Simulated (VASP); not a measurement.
Here is a VASP 6.6.1 calculation.

The input POSCAR:

```
H
1.0
   10.0000000000      0.0000000000      0.0000000000
    0.0000000000     10.0000000000      0.0000000000
    0.0000000000      0.0000000000     10.0000000000
H
2
Direct
    0.5000000000      0.5000000000      0.4625000000
    0.5000000000      0.5000000000      0.5375000000
```

INCAR.step1

```
SYSTEM = H
PREC = Accurate
ENCUT = 450
EDIFF = 1E-5
ISMEAR = 0
SIGMA = 0.02
LREAL = .FALSE.
LASPH = .TRUE.
NELM = 80
ALGO = Normal
ISIF = 2
LWAVE = .TRUE.
LCHARG = .FALSE.
GGA = PE
```

INCAR.step2

```
SYSTEM = H
PREC = Accurate
ENCUT = 450
EDIFF = 1E-6
ISMEAR = 0
SIGMA = 0.02
LREAL = .FALSE.
LASPH = .TRUE.
NELM = 80
ALGO = Normal
ISIF = 2
LWAVE = .FALSE.
LCHARG = .FALSE.
GGA = PE
LHFCALC = .TRUE.
HFSCREEN = 0.2
PRECFOCK = Fast
ISTART = 1
```

File KPOINTS:

```
regular mesh
0
G
  1 1 1
  0 0 0
```

Potentials or basis: VASP PAW PBE potentials, release 64 (H).

Run with:

```sh
$ cat potpaw_PBE.64/H/POTCAR > POTCAR
$ cp INCAR.step1 INCAR
$ mpirun -np 1 vasp_std > vasp.out
$ cp INCAR.step2 INCAR
$ mpirun -np 1 vasp_std > vasp.out
```

(1) Predict the gap between the frontier levels.

(2) Predict the largest force.

Answers

(1) 11.30 eV.

(2) 0.205 eV/Å.

Caveat: the PAW data sets were made with another functional, which shifts forces and pressure a little.

Cost: the HSE06 single point behind this (2 atoms in its input) took 74 s on one MPI rank of Intel Xeon Platinum 8375C (Ice Lake). The host was shared with other jobs.
